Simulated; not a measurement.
Input and output of a single-point calculation on HfTe2 (CdI2 type) (PBE0). The cell was relaxed beforehand with r2SCAN+rVV10.

```yaml
crystal:
  lattice:
    - [3.974306544, 0.0, 0.0]
    - [-1.987153272, 3.4418504295, 0.0]
    - [0.0, 0.0, 6.7600781305]
  atoms:
    - { symbol: Hf, position: [0.0, 0.0, 0.0] }
    - { symbol: Te, position: [0.3333333333, 0.6666666667, 0.2580955091] }
    - { symbol: Te, position: [0.6666666667, 0.3333333333, 0.7419044909] }
kpoints:
  mp_grid: { grid: [6, 6, 4] }
hamiltonian:
  xc: pbe0
scf:
  occupations: { method: fermi_dirac, width: 0.02 }
  n_extra_bands: 4
output:
  forces: true
  stress: true
  eigenvalues: true
```

In the abridged output below, numbers in square brackets stand for lines, or ends of lines, that were taken out.
```
Pseudopotential: Hf, paw, valence charge 26, recommended cutoff 420 eV (normal)
Pseudopotential: Te, paw, valence charge 16, recommended cutoff 420 eV (normal)
Functional definition: PBE0
Crystal: 3 atoms, lattice volume = 92.471 Å³
Basis set: ecut = 420 eV, 1823 PW (Γ)
Bands: 33, of which v1, the nominal top of the filled ones, is band 29 counted from 1 (28 counted from 0)
Symmetry: 12 space group operations
Space group: P-3m1 (ITA 164)
k-points: 24 of 144
[warm-up without exact exchange]
SCF 1 converged in 11 iterations: F = -29683.717532 eV  dr2 = 1.05e-10
[exact exchange on]
SCF 2 converged in 8 iterations: F = -29689.151536 eV  dr2 = 2.63e-9
hybrid outer 1: dexx = +3.570e-2 eV, tail = 1.06e-1 eV
SCF 3 converged in 7 iterations: F = -29689.197793 eV  dr2 = 4.12e-11
hybrid outer 2: dexx = +4.205e-3 eV, tail = 1.21e-2 eV, Δε = 4.15e-1 eV, ΔF = 1.49e-1 eV/Å
SCF 4 stopped early in 2 iterations: F = -29689.203573 eV  dr2 = 7.65e-5
hybrid outer 3: dexx = +3.244e-4 eV, tail = 2.82e-4 eV, Δε = 1.68e-1 eV, ΔF = 4.63e-2 eV/Å
SCF 5 converged in 9 iterations: F = -29689.204401 eV  dr2 = 1.28e-10
hybrid outer 4: dexx = +1.866e-3 eV, tail = 2.28e-2 eV, Δε = 7.22e-2 eV, ΔF = 2.10e-2 eV/Å
SCF 6 stopped early in 3 iterations: F = -29689.210190 eV  dr2 = 6.40e-6
hybrid outer 5: dexx = +2.382e-3 eV, tail = inf eV, Δε = 3.14e-1 eV, ΔF = 2.08e-2 eV/Å
SCF 7 converged in 9 iterations: F = -29689.210198 eV  dr2 = 3.57e-10
hybrid outer 6: dexx = +5.775e-7 eV, tail = inf eV, Δε = 2.57e-3 eV, ΔF = 4.00e-5 eV/Å
SCF 8 converged in 2 iterations: F = -29689.210198 eV  dr2 = 2.72e-10
hybrid outer 7: dexx = +1.405e-10 eV, tail = 1.36e-9 eV, Δε = 5.42e-5 eV, ΔF = 2.88e-5 eV/Å
Free energy (F): -29689.210198 eV
[1]
--- Per-component energies (eV) ---
  E_band       = -832.277928
  E_kinetic    = 776.674465
  E_local      = -10073.423667
  E_nonlocal   = -1881.111135
  E_hartree    = 5147.700883
  E_xc         = -420.578258
  E_vxc        = -364.395093
  E_exx        = -229.448490
  E_paw        = -16140.753069
  E_vpaw       = 873.472160
  E_ewald      = -6869.046170
  E_core_change = 0.775669
--- Forces (eV/Å), atoms counted from 1 ---
[2]
--- Stress (GPa, compression-positive) ---
        1.183422       0.000000       0.000000
        0.000000       1.183422       0.000000
        0.000000       0.000000       0.857062
  P = ⅓ Tr σ = 1.0746 GPa (10.746 kbar)
--- Band table (eV; the first three rows and the last of 24) ---
[3]
```

The rows of the band table are 0: (0, 0, 0) = Γ, 1: (0, 0, 1/4), 2: (0, 0, -1/2) = A, 23: (1/3, 1/3, -1/2) = H.

Task: What stood in the gaps? They hold the Fermi energy and the band table, the forces.

Result:
```
[1]
Fermi energy:    10.995105 eV
[2]
  atom   1  Hf      0.00000      0.00000      0.00000
  atom   2  Te      0.00000      0.00000    -0.03431
  atom   3  Te      0.00000      0.00000      0.03431
[3]
  k-point 0: bands = […, 4.4507, 7.7358, 7.7358, 10.3850, 10.7302, 10.7302, 12.3867, 12.3957, 12.3957, 15.5664]
  k-point 1: bands = […, 5.0461, 7.7676, 7.7676, 9.0183, 10.6081, 10.6081, 12.3845, 12.3845, 12.8524, 15.8325]
  k-point 2: bands = […, 6.0340, 7.5965, 7.8012, 7.8012, 10.4911, 10.4911, 12.3723, 12.3723, 13.0225, 16.1279]
  k-point 23: bands = […, 5.6044, 5.8515, 5.8515, 6.9927, 8.0370, 8.0370, 13.1961, 13.4634, 13.4634, 16.0539]
```
The trailing digits, and the zero of the energies, depend on the potentials and thresholds.

PBE0 gives an indirect gap of 0.54 eV, from Γ to L; the least direct gap is 1.66 eV at Γ. The gap is the least over the mesh and the extra points. The mean pressure at these positions is +1.1 GPa, compression counted positive. (The program warns that its thresholds are loose for a hybrid's stress.) The largest force is 0.03 eV/Å.

The values are computed, spin-unpolarised, and not measurements.

Spin-orbit coupling is left out, which matters wherever the heavy atoms make up the band edges.

The meshes of the hybrids are coarse, so their gaps aren't converged to the digits shown.

Cost: 4 timed runs behind this (inputs of 3 atoms) needed 8.8 s to 2.5 min of wall time each, on 2 threads (processor not recorded). Among them: PBE band structure, 8.8 s; r2SCAN+rVV10 relaxation, 81 s; PBE0 single point, 2.5 min. Each time covers all that its run computed. The program was a development build.
